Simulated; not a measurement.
The system is MoSe2.

```
CELL_PARAMETERS angstrom
3.74927 0.00000 0.00000
-1.87464 3.24696 0.00000
0.00000 0.00000 6.04835
ATOMIC_POSITIONS crystal
Mo 0.00000 0.00000 0.00000
Se 0.33333 0.66667 0.25200
Se 0.66667 0.33333 0.74800
```

Measurements of this composition are mostly on another form, of space group No. 194.

Alike in all runs: program unnamed; functional PBE; potentials or basis built-in PAW; cutoff 420 eV (not typed: the program's choice for these potentials); k mesh 6 × 6 × 3; occupations gaussian, width 0.05 eV; hubbard terms Mo d U = 3 eV.

Starts and where they ended:

```csv
start,free energy over the lowest (meV/atom),net moment (μB),site or absolute moments (μB),gap
"collinear spin, program default start",0.0,2.06,Mo +2.14; Se -0.27,none (metal or under the smearing width)
"collinear spin, ferromagnetic start of up to 4 μB; fixed moment 4",280.9,4.00,Mo +2.33; Se +0.31,-
"non-collinear spin, random start of up to 0.03 μB",0.0,2.06,absolute 3.39,none (metal or under the smearing width)
```

Runs with fixed or held moments lie higher by the price of the constraint. A still lower state may exist.

Caveats: the magnetic or orbital state may not be the lowest; the total moment is fixed, so each spin has its own Fermi level (some runs).

Cost: 3 timed runs behind this (PBE+U single point; inputs of 3 atoms) took 6.2 s to 1.8 min of wall time each, on one thread of Intel Xeon at 2.3 GHz. Launch command: `dft run input.yaml --threads 1 --pin off --max-ram 3584MiB --backend cpu --events-out ev --progress --plain --runs-dir out`. The hosts were shared, so the times are rough. The program was a development build.
